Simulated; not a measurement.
**YbPd (CsCl type): equation of state and elastic constants**

Aim: the bulk modulus of YbPd (CsCl type) from energies at several volumes around the relaxed one, then the elastic tensor.

Program: an electronic-structure code. Level of theory: DFT r²SCAN, scalar-relativistic, plane waves, PAW. These are calculated values, not measurements.

**1. Starting point**

It takes space group Pm-3m (No. 221, cubic). The conventional cell has a = 3.464 Å, b = 3.464 Å, c = 3.464 Å, α = 90.00°, β = 90.00°, γ = 90.00°. Around Yb (site symmetry m-3m) lie 8 Pd at 3.00 Å. Around Pd (site symmetry m-3m) lie 8 Yb at 3.00 Å.

Structure file:

```
CELL_PARAMETERS angstrom
3.46360 0.00000 0.00000
0.00000 3.46360 0.00000
0.00000 0.00000 3.46360
ATOMIC_POSITIONS crystal
Yb 0.00000 0.00000 0.00000
Pd 0.50000 0.50000 0.50000
```

This cell comes from an earlier session at r²SCAN: 20.776 Å³/atom at 0.00 GPa, on a 10×10×10 mesh.

Volume factors to run: 0.980, 1.020, 0.960, 1.040, 1.070.

**2. Scaling the volume by 0.980**

File input.yaml:

```yaml
crystal:
  lattice:
    - [3.4403522851, 0.0, 0.0]
    - [0.0, 3.4403522851, 0.0]
    - [0.0, 0.0, 3.4403522851]
  atoms:
    - { symbol: Yb, position: [0.0, 0.0, 0.0] }
    - { symbol: Pd, position: [0.5, 0.5, 0.5] }
basis:
  ecutwfc: 500
  ecutrho_ratio: 4
kpoints:
  mp_grid: { grid: [10, 10, 10] }
hamiltonian:
  xc: r2scan
scf:
  occupations: { method: gaussian, width: 0.05 }
output:
  forces: true
  stress: true
  eigenvalues: true
```

Further steps of the session: Volume × 1.020; Volume × 0.960; At 1.040 of the relaxed volume; At 1.070 of the relaxed volume; The elastic tensor from strained cells.

Before running it: what results should come out? Wanted: V0; B0; B0′; scatter of the fit; C11, C12, C44; K, G, E; Poisson's ratio.

The runs gave:

| quantity | value |
| --- | --- |
| V0 | 20.770 Å³/atom |
| B0 | 77 GPa |
| B0′ | 4.7 |
| scatter of the fit | 0.004 meV/atom |
| C11, C12, C44 | 119, 57, 27 GPa |
| K, G, E (Hill) | 77, 28, 76 GPa |
| Poisson's ratio | 0.34 |

In words: A third-order Birch–Murnaghan fit puts the minimum at 20.77 Å³/atom with a bulk modulus of 77 GPa. One per cent of compression takes about 0.77 GPa. All eigenvalues of the tensor are positive, so the cell is mechanically stable. K/G = 2.72 lies over Pugh's 1.75, an empirical mark of ductile behaviour drawn from metals, and the universal anisotropy index of 0.02 is close to the isotropic zero. The bulk moduli from the tensor and from the fit agree within 1 %. These are values at 0 K without zero-point motion. Spin polarisation wasn't allowed in this run. No U acts on the 4f shell, so its levels can lie too near the Fermi level. Spin–orbit coupling is left out, though the cell holds Yb; it splits the 4f levels.

Wall time of the runs with 2 atoms in the input, where recorded: r2SCAN single point (6 runs), 11 to 28 s each; r2SCAN elastic-constant run, 2.3 min. They ran on 2 threads (processor not recorded). Each time covers all that its run computed. The program was a development build.
